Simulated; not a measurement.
**Vibrational response of HfGe₂**

Theory: DFT PBE, scalar-relativistic, plane waves, PAW. Plane waves to 420 eV; Γ-centred k mesh 8×8×8; Gaussian smearing of 0.10 eV. No spin polarisation. Phonons by linear response, acoustic sum rule imposed.

Relaxed structure:
```
Hf Ge
1.0
     1.91593   -7.47833    0.00000
     1.91593    7.47833    0.00000
     0.00000    0.00000    3.80051
Hf Ge
2 4
Cartesian
  1.9159 5.9131 2.8504
  1.9159 -5.9131 0.9501
  1.9159 3.7369 0.9501
  1.9159 -3.7369 2.8504
  1.9159 0.9170 2.8504
  1.9159 -0.9170 0.9501
```

The structure comes from a proposed guess, relaxed at this level; another structure or a mixture of phases may lie lower. In a metal, frequencies depend on the k mesh and the smearing, soft modes most. Spin–orbit coupling is left out, which matters for heavy elements.

(1) Is this structure stable against zone-centre distortions?

(2) List the optical modes at Γ (i marks imaginary ones).

Answers

(1) Yes, at Γ: no optical mode is imaginary. Strains and other wave vectors aren't tested by this run.

(2)
```csv
frequency (cm⁻¹),degeneracy
68,1
75,1
97,1
99,1
113,1
127,1
164,1
170,1
172,1
175,1
183,1
187,1
196,1
207,1
225,1
```

Timing: the PBE phonon run behind this took 10 min of wall time on 3 threads of Intel Xeon at 2.5 GHz (Skylake/Cascade Lake), with a peak memory of 2.6 GiB. The command was `dft run input.yaml --threads 3 --pin off --max-ram 7680MiB --backend cpu --events-out ev --progress --plain --runs-dir out`. The host was shared, so the time is rough. The program was a development build.
